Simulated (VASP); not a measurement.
# AgCl, band structure: which settings are enough?

AgCl, Fm-3m (no. 225), 2 atoms in the cell. AM05; PAW potentials Ag, Cl (PBE set). VASP 6.6.1.

Wanted: band energies at the path's corners within 0.1 eV; smallest gap over path and mesh within 0.05 eV.

What the run is for: bands; Route: KPOINTS_OPT.

Caution: the series after EDIFF ran at its loose choice, so their scatter is partly unfinished convergence.

Band energies at the path's corners: the two highest filled and two next bands alone, counted from the valence top.

POSCAR:
```
AgCl
1.0
    0.0000000000      2.7350000000      2.7350000000
    2.7350000000      0.0000000000      2.7350000000
    2.7350000000      2.7350000000      0.0000000000
Ag Cl
1 1
Direct
    0.0000000000      0.0000000000      0.0000000000
    0.5000000000      0.5000000000      0.5000000000
```

The series start from Plane-wave cutoff (eV): 300; k-point mesh: 6 × 6 × 6; Electronic threshold (eV): 1e-6; Precision mode (PREC): Accurate; Bands in all (NBANDS): 21; Aspherical gradient terms in the spheres (LASPH): yes; Highest l that the mixer handles (LMAXMIX): 4. Each series keeps the choices made before it, and each single choice may use up half of a tolerance.

## Plane-wave cutoff (eV)

| Plane-wave cutoff (eV) | Band energies at the path's corners, largest deviation (eV) | Smallest gap over path and mesh (eV) | Time (s) |
|---|---|---|---|
| 210 | 0.14 | 0.817 | 9.6 |
| 260 | 0.06 | 0.806 | 12 |
| 300 | 0.01 | 0.811 | 13 |
| 340 | 0.01 | 0.820 | 13 |
| 420 | 0.00 | 0.825 | 30 |
| 520 (reference) | 0.00 | 0.826 | 44 |

Chosen: 300, the loosest value from which every tighter one stays within half of the tolerance.

## k-point mesh

| k-point mesh | Band energies at the path's corners, largest deviation (eV) | Smallest gap over path and mesh (eV) | Time (s) |
|---|---|---|---|
| 2 × 2 × 2 | 0.18 | 0.712 | 12 |
| 3 × 3 × 3 | 0.03 | 0.805 | 13 |
| 4 × 4 × 4 | 0.01 | 0.807 | 13 |
| 5 × 5 × 5 | 0.00 | 0.811 | 14 |
| 6 × 6 × 6 | 0.00 | 0.811 | 13 |
| 7 × 7 × 7 | 0.00 | 0.812 | 16 |
| 9 × 9 × 9 (reference) | 0.00 | 0.812 | 16 |

Chosen: 3 × 3 × 3.

## Electronic threshold (eV)

| Electronic threshold (eV) | Band energies at the path's corners, largest deviation (eV) | Smallest gap over path and mesh (eV) | Time (s) |
|---|---|---|---|
| 0.001 | 0.01 | 0.799 | 5.8 |
| 0.0001 | 0.00 | 0.801 | 5.5 |
| 1e-5 | 0.00 | 0.805 | 7.1 |
| 1e-6 | 0.00 | 0.805 | 7.1 |
| 1e-7 (reference) | 0.00 | 0.805 | 9.2 |

Chosen: 0.001.

## Precision mode (PREC)

| Precision mode (PREC) | Band energies at the path's corners, largest deviation (eV) | Smallest gap over path and mesh (eV) | Time (s) |
|---|---|---|---|
| SingleN | 0.01 | 0.804 | 3.5 |
| Normal | 0.00 | 0.799 | 2.5 |
| Accurate (reference) | 0.00 | 0.799 | 5.8 |

Chosen: SingleN.

The chosen value ran slower here than the next tighter one.

## Bands in all (NBANDS)

| Bands in all (NBANDS) | Band energies at the path's corners, largest deviation (eV) | Smallest gap over path and mesh (eV) | Time (s) |
|---|---|---|---|
| 11 | 0.01 | 0.802 | 2.3 |
| 12 | 0.00 | 0.802 | 2.4 |
| 13 | 0.00 | 0.803 | 2.0 |
| 15 | 0.00 | 0.803 | 2.3 |
| 21 | 0.00 | 0.804 | 3.5 |
| 31 (reference) | 0.00 | 0.807 | 3.1 |

Chosen: 11.

## Aspherical gradient terms in the spheres (LASPH)

| Aspherical gradient terms in the spheres (LASPH) | Band energies at the path's corners, largest deviation (eV) | Smallest gap over path and mesh (eV) | Time (s) |
|---|---|---|---|
| yes | 0.00 | 0.802 | 2.3 |
| no | 0.00 | 0.802 | 1.2 |

Chosen: yes; no would be accurate enough too and is faster here.

## Highest l that the mixer handles (LMAXMIX)

| Highest l that the mixer handles (LMAXMIX) | Band energies at the path's corners, largest deviation (eV) | Smallest gap over path and mesh (eV) | Time (s) |
|---|---|---|---|
| 4 | 0.00 | 0.802 | 2.3 |
| 2 | 0.00 | 0.801 | 1.9 |
| 6 | 0.00 | 0.802 | 2.2 |

Chosen: 4; no other choice that stays within half of the tolerance saves 30 % of the time.

## All choices together

| Input | Band energies at the path's corners, largest deviation (eV) | Smallest gap over path and mesh (eV) | Time (s) |
|---|---|---|---|
| the program's defaults (naive) | 0.04 | 0.797 | 3.2 |
| chosen settings | 0.03 | 0.802 | 2.3 |
| reference settings throughout | 0.00 | 0.826 | 158 |

The tolerance is met.

## The input

INCAR:
```
GGA = AM
ISMEAR = 0
SIGMA = 0.03
LWAVE = F
LCHARG = F
NBANDS = 11
PREC = SingleN
LASPH = T
LREAL = F
ALGO = Normal
EDIFF = 0.001
NELM = 120
GGA_COMPAT = F
ENCUT = 300
EFERMI = MIDGAP
LMAXMIX = 4
```

KPOINTS:
```
Automatic mesh
0
Gamma
  3 3 3
  0 0 0
```

KPOINTS_OPT:
```
path GXWKGLUWLK,UX
5
line-mode
reciprocal
 0.0000000000  0.0000000000  0.0000000000  G
 0.5000000000  0.0000000000  0.5000000000  X

 0.5000000000  0.0000000000  0.5000000000  X
 0.5000000000  0.2500000000  0.7500000000  W

 0.5000000000  0.2500000000  0.7500000000  W
 0.3750000000  0.3750000000  0.7500000000  K

 0.3750000000  0.3750000000  0.7500000000  K
 0.0000000000  0.0000000000  0.0000000000  G

 0.0000000000  0.0000000000  0.0000000000  G
 0.5000000000  0.5000000000  0.5000000000  L

 0.5000000000  0.5000000000  0.5000000000  L
 0.6250000000  0.2500000000  0.6250000000  U

 0.6250000000  0.2500000000  0.6250000000  U
 0.5000000000  0.2500000000  0.7500000000  W

 0.5000000000  0.2500000000  0.7500000000  W
 0.5000000000  0.5000000000  0.5000000000  L

 0.5000000000  0.5000000000  0.5000000000  L
 0.3750000000  0.3750000000  0.7500000000  K

 0.6250000000  0.2500000000  0.6250000000  U
 0.5000000000  0.0000000000  0.5000000000  X
```

Commands:
```
cat potpaw_PBE.64/Ag/POTCAR potpaw_PBE.64/Cl/POTCAR > POTCAR
mpirun -np 1 vasp_std > vasp.out
```

The naive input happens to agree within the tolerance here, in 3.2 s.

Limits: AM05 gaps are mostly well below measured ones; 5 points a segment give these numbers, but are too few to draw the bands.

The chosen input took VASP 6.6.1 2.3 s on 1 core (Intel Xeon 6975P-C (Granite Rapids)), a shared host.

## An input that fails: one k point for a small cell

It runs to its end, but against the unchanged starting input it is off by 1.07 eV in the band energies at the path's corners, 0.024 eV in the smallest gap over path and mesh.

k mesh: 6 × 6 × 6 becomes 1 × 1 × 1.

Changes against the starting input:
```
- NELM = 120
+ NELM = 86
```
